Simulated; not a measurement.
Start of a relaxation of MnAs:

```xyz
4
Lattice="8.8502 0.0000 0.0000 0.0000 2.3534 2.3548 0.0000 -2.3534 2.3548" Properties=species:S:1:pos:R:3 pbc="T T T"
Mn    5.4311    1.1767    2.4224
Mn    3.4190   -1.1767    2.4224
As    5.5277   -1.1767    2.3861
As    3.3225    1.1767    2.3861
```

All numbers below come from DFT PBE, scalar-relativistic, plane waves, PAW. Cutoff 420 eV, Gaussian smearing, Γ-centred meshes. Cell and atoms relax first on a coarse mesh, the cell is then made exact in the group found at 0.06 to 0.08 Å, and last on a converged mesh; the steps can't lower the symmetry of their start. Collinear spin, starting moments Mn 4.0 (×2) μB.

A guess keeps its type if space group and coordination stay and the shape of the cell changes little (axis ratios within about 15 %, angles within 6°); the volume may change.

Task: Does it keep its structure type, or change into something else?

Result: It doesn't keep its type. The symmetry goes from Aem2 (No. 39) to P4/nmm (No. 129). The volume per atom shrinks by 41.2 %, from 24.5 to 14.4 Å³. The shortest distance goes from 2.11 Å (Mn–As) to 2.48 Å (Mn–As). Counting neighbours within 15 % of an atom's shortest distance, the start has As 5, Mn 5 and the end As 6, Mn 6. In detail, at the end Mn has 5 As at 2.48–2.49 Å, 1 As at 2.74 Å and 4 Mn at 2.88 Å; As is surrounded by 5 Mn at 2.48–2.49 Å and 1 Mn at 2.74 Å.

Space group P4/nmm:1 (No. 129). a = 3.325 Å, b = 3.325 Å, c = 5.220 Å, α = 90.00°, β = 90.00°, γ = 90.00°
```csv
atom,site,symmetry,x,y,z
Mn,2c,4mm,0.5000,0.0000,0.6600
As,2c,4mm,0.0000,0.5000,0.8153
```

The last run used collinear spin, a 10×10×8 mesh (in the run's order of axes) for its 4-atom cell and Gaussian smearing of 0.10 eV. Another magnetic order may lie lower. A structure relaxed within its symmetry needn't be a true minimum. Another cell of the same search, in P6_3/mmc, lies 111 meV/atom lower, so this cell isn't the stable form at this level.

Timing: 4 of the runs behind this (PBE cell relaxation; inputs of 4 atoms) took 39 s to 8.3 min of wall time each, on one thread of AMD EPYC 9R45 (Zen 5). Launch command: `dft run input.yaml --threads 1 --pin off --max-ram 2560MiB --backend cpu --events-out ev --progress --plain --runs-dir out`. The hosts were shared, so the times are rough. The program was a development build.
